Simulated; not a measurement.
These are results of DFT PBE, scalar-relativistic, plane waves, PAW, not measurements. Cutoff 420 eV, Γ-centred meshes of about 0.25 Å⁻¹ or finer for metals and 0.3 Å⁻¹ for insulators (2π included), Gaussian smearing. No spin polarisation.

A search for ZnCd₂Te₃ relaxed 23 candidates briefly (structure types from databases with the species swapped, cells proposed by chemical analogy and random cells on Wyckoff sites, of up to 12 atoms) and refined the best few, then tested the leader with random kicks.

Formation energies are uncorrected and refer to the elements' standard structures at the same level.

Problem. What did the search find?

Solution. Space group Cc (No. 9), monoclinic, a = 7.918 Å, b = 13.743 Å, c = 7.903 Å, β = 109.3°. Around Zn lie 4 Te at 2.68–2.70 Å; Cd on its first site has 4 Te at 2.86–2.87 Å; Cd on its second site has 4 Te at 2.85–2.87 Å; Te on its first site is surrounded by 1 Zn at 2.68 Å and 3 Cd at 2.86 Å; Te on its second site has 2 Zn at 2.69–2.70 Å and 2 Cd at 2.87 Å; 1 more site not described. It came from a cell proposed by chemical analogy (Cc). The next of the refined candidates, in Imm2 (No. 44), is level with it within the noise. Its energy over the elements is −0.460 eV/atom, and it has a gap of 0.70 eV on the mesh. Its phonons weren't computed. With its atoms moved at random it came back.

```cif
data_structure
_symmetry_space_group_name_H-M 'Cc'
_symmetry_Int_Tables_number 9
_cell_length_a 7.9178
_cell_length_b 13.7426
_cell_length_c 7.9034
_cell_angle_alpha 90.000
_cell_angle_beta 109.294
_cell_angle_gamma 90.000
_cell_volume 811.68
loop_
_atom_site_label
_atom_site_type_symbol
_atom_site_symmetry_multiplicity
_atom_site_Wyckoff_symbol
_atom_site_fract_x
_atom_site_fract_y
_atom_site_fract_z
_atom_site_occupancy
Zn1 Zn 4 a 0.99948 0.08003 0.99927 1
Cd1 Cd 4 a 0.99925 0.41576 0.00003 1
Cd2 Cd 4 a 0.50062 0.25382 0.99974 1
Te1 Te 4 a 0.64058 0.08427 0.88265 1
Te2 Te 4 a 0.61560 0.42492 0.86138 1
Te3 Te 4 a 0.11947 0.24037 0.88193 1
```

It is the lowest that this search found, not a proven ground state; larger cells weren't tried, and a mixture of other phases may lie lower. Spin–orbit coupling, which can matter for Te, is left out. Kohn–Sham gaps at this level usually fall short of measured ones. The missing spin–orbit coupling can work the other way here. The reference form of Te is held partly by dispersion forces, which this level lacks. The runs of the search kept here took about 160 CPU minutes on Arm Neoverse V2, a shared host. Some types were kept out of the candidates beforehand, so the set may lack a known form.
